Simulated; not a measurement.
Zincblende BeSe, relaxed with r2SCAN in a PAW code: space group F-43m (No. 216), cubic; conventional cell a = 5.162 Å, 17.19 Å³ an atom. Be is surrounded by 4 Se at 2.24 Å; Se is surrounded by 4 Be at 2.24 Å. It was then strained (isotropic on every length). Unstrained, HSE06 gives 3.489 eV (Γ → X, 6×6×6 mesh), and the band edges keep their places in every row. Stress is positive in compression. Spin-unpolarised throughout; all numbers are computed.

```tsv
strain (%)	ln(V/V₀)	ΔE_g, HSE06 (eV)	Δpressure, r2SCAN (GPa)
-1.95	-0.0591	-0.137	+5.28
-1.0	-0.0302	-0.068	+2.55
+2.0	+0.0594	+0.121	-4.22
+4.0	+0.1177	+0.225	-7.47
```

Question: Fit ΔE_g = a x + b x² to these rows by least squares, with x = ln(V/V₀).

Answer: The normal equations take Σx² = 2.179e-02, Σx³ = 1.606e-03, Σx⁴ = 2.174e-04, ΣxΔE = 4.382e-02 and Σx²ΔE = 3.003e-03, and give a = +2.18 eV, b = -2.3 eV; the largest residual is 0.000 eV. a is the volume deformation potential of this gap.

Question: Fit the change of pressure in the same way.

Answer: Δpressure = -80.4 x + (145) x² GPa. So B₀ = 80.4 GPa and B′ ≈ 2 × 145/80.4 = 3.6; two terms over so wide a range bias B₀ by a few per cent and B′ by more; the gap's pressure coefficient at zero is −a/B₀ = -27 meV/GPa, with HSE06's a and r2SCAN's B₀.

Question: Predict the withheld row at +1.11 % (x = +0.0331).

Answer: ΔE_g ≈ +2.18 × (+0.0331) + (-2.3) × (+0.0331)² = +0.070 eV, and Δpressure ≈ -2.50 GPa. The runs give +0.070 eV and -2.48 GPa, off by 0.000 eV and +0.02 GPa.

The runs are scalar-relativistic, without spin-orbit coupling.

The meshes of the hybrids are coarse, so their gaps aren't converged to the digits shown.

Wall time of the runs with 2 atoms in the input: r2SCAN single point (6 runs), 0.81 to 4.8 s each; HSE06 single point (6 runs), 15 s to 1.7 min each. They ran on 2 to 4 threads of Arm Neoverse N1 (where recorded). Launch command of the longest: `dft run input.yaml --threads 2 --pin off --max-ram 2211MiB --backend cpu --events-out ev --progress --plain --runs-dir out`. The times give a sense of scale, and aren't a controlled comparison. Some hosts were shared, and the program was a development build.
